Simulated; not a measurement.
input.yaml

```yaml
crystal:
  lattice:
    - [2.7682226092, 0.0, 0.0]
    - [0.0, 2.7682226092, 0.0]
    - [0.0, 0.0, 2.7682226092]
  atoms:
    - { symbol: Nb, position: [0.0, 0.0, 0.0] }
hamiltonian:
  xc: lda
  pseudopotentials:
    kind: paw
    paw:
      Nb: "pseudopotentials/Nb.paw"
basis:
  ecutwfc: 420
  fft_grid_basis: typed
kpoints:
  mp_grid: { grid: [13, 13, 13], shift: [0, 0, 0] }
magnetization:
  spin_polarized: false
scf:
  occupations: { method: fermi_dirac, width: 0.1 }
  lower_state_search: "off"
output:
  stress: true
```

Terminal output

```
Warning: the record states the generating functional pbe (its physics header spells it `PBE`), which answers neither for hamiltonian.xc's functional nor for the lda family's — results may be inconsistent (PPs are generated against a specific XC)
Engine: dft, aarch64-unknown-linux-gnu
Pseudopotentials: kind: paw
Pseudopotential: Nb, paw, valence charge 13, recommended cutoff 420 eV (normal) 
Functional definition: SPW92
  exchange = slater_x
  correlation = pw_c
Crystal: 1 atoms, lattice volume = 21.213 Å³
Basis set: ecut = 420 eV, 437 PW (Γ)
Bands: 11, of which v1, the nominal top of the filled ones, is band 7 counted from 1 (6 counted from 0)
Symmetry: 48 space group operations
Space group: Pm-3m (ITA 221), of the structure as read, at distance tolerance 2.8e-5 Å
k-points: 84 of 2197
Non-local potential: Nb, projectors of the file, l = 0: 3, l = 1: 2, l = 2: 2, l = 3: 1
PAW form: soft (Blöchl's): semilocal exchange-correlation on the pseudo side does not see the compensation charge
PAW frozen core: Nb, regenerated for the run's functional, and the local potential with it (the file was generated under x = pbe(κ = 0.804, μ = 0.2195149727645171), c = pbe(β = 0.06672455060314922))
PAW one-centre angular grid: Nb, 590 points (default); XC on 64 Gauss nodes
Initial density: superposition of atomic densities (neutral atoms: chi_scale 0, normalization atom), corrected by the library's trained network
Initial wavefunctions: pseudopotential atomic-orbital guess
Functional: x = slater, c = lda
SCF iter   1: F=—  HF=-4441.502486 eV  |F-HF|=—  |Δ(HF+E_count)|=         —  Δρ=6.78e-3  dr2=2.41e-3  ethr=1.77e-3  ⟨swp⟩=5.0  Hψ=5462  notcnv=0
SCF iter   2: F=—  HF=-4441.502167 eV  |F-HF|=—  |Δ(HF+E_count)|=   3.19e-4  Δρ=3.85e-3  dr2=8.33e-4  ethr=1.86e-5  ⟨swp⟩=1.5  Hψ=1690  notcnv=0
SCF iter   3: F=—  HF=-4441.502103 eV  |F-HF|=—  |Δ(HF+E_count)|=   6.45e-5  Δρ=5.33e-4  dr2=5.21e-5  ethr=6.40e-6  ⟨swp⟩=2.0  Hψ=1333  notcnv=0
SCF iter   4: F=—  HF=-4441.502084 eV  |F-HF|=—  |Δ(HF+E_count)|=   1.89e-5  Δρ=1.38e-4  dr2=2.44e-6  ethr=4.01e-7  ⟨swp⟩=2.7  Hψ=1438  notcnv=0
SCF iter   5: F=—  HF=-4441.502084 eV  |F-HF|=—  |Δ(HF+E_count)|=   4.77e-7  Δρ=6.74e-5  dr2=4.54e-7  ethr=1.88e-8  ⟨swp⟩=2.4  Hψ=1513  notcnv=0
SCF iter   6: F=-4441.502084 eV  HF=-4441.502084 eV  |F-HF|=2.53e-8  |Δ(HF+E_count)|=   1.91e-7  Δρ=1.76e-5  dr2=3.18e-8  ethr=7.69e-10  ⟨swp⟩=4.0  Hψ=2946  notcnv=0
SCF 1 converged in 6 iterations: F = -4441.502084 eV  dr2 = 3.18e-8
SCF converged after 6 iterations
Free energy (F): -4441.502084 eV
Harris-Foulkes:  -4441.502084 eV  (|F-HF|=2.53e-8)
Internal energy: -4441.465570 eV  (E = F + TS)
E sigma→0 (E₀):  -4441.483827 eV
Entropy (-TS):   -0.036514 eV (-36.514 meV/atom)
Fermi energy:    14.468992 eV
--- Per-component energies (eV) ---
  E_band       = -112.254101
  E_kinetic    = 393.086769
  E_local      = -841.725514  (includes V_loc(G=0)·N_el)
  E_nonlocal   = 125.986885
  E_hartree    = 266.267750
  E_xc         = -172.881901
  E_vxc        = -210.618643  (∫ρ·V_xc dr)
  E_paw        = -2965.493413  (= ΣΔE_a)
  E_vpaw       = -111.515046  (= ΣTr[D̂ρ^β])
  E_aug_tail   = 0.000007  (compensation charges beyond the density's cutoff)
  E_ewald      = -1247.131847
  E_core_change = 0.425694  (= ΣΔE_core)
  E_smearing   = -0.036514  (= −TS)
  E_closure    = 0.000000  (closes the sum)
  Σ components = -4441.502084   (vs F -4441.502084, Δ=0.00e0)
--- Stress (GPa, compression-positive) ---
      -13.943969       0.000000       0.000000
       -0.000000     -13.943969       0.000000
        0.000000       0.000000     -13.943969
  P = ⅓ Tr σ = -13.9440 GPa (-139.440 kbar)
```

Cost: the run behind this needed 0.68 s of wall time on 2 threads of Arm Neoverse V1. The host was shared, so the time is rough. The program was a development build.
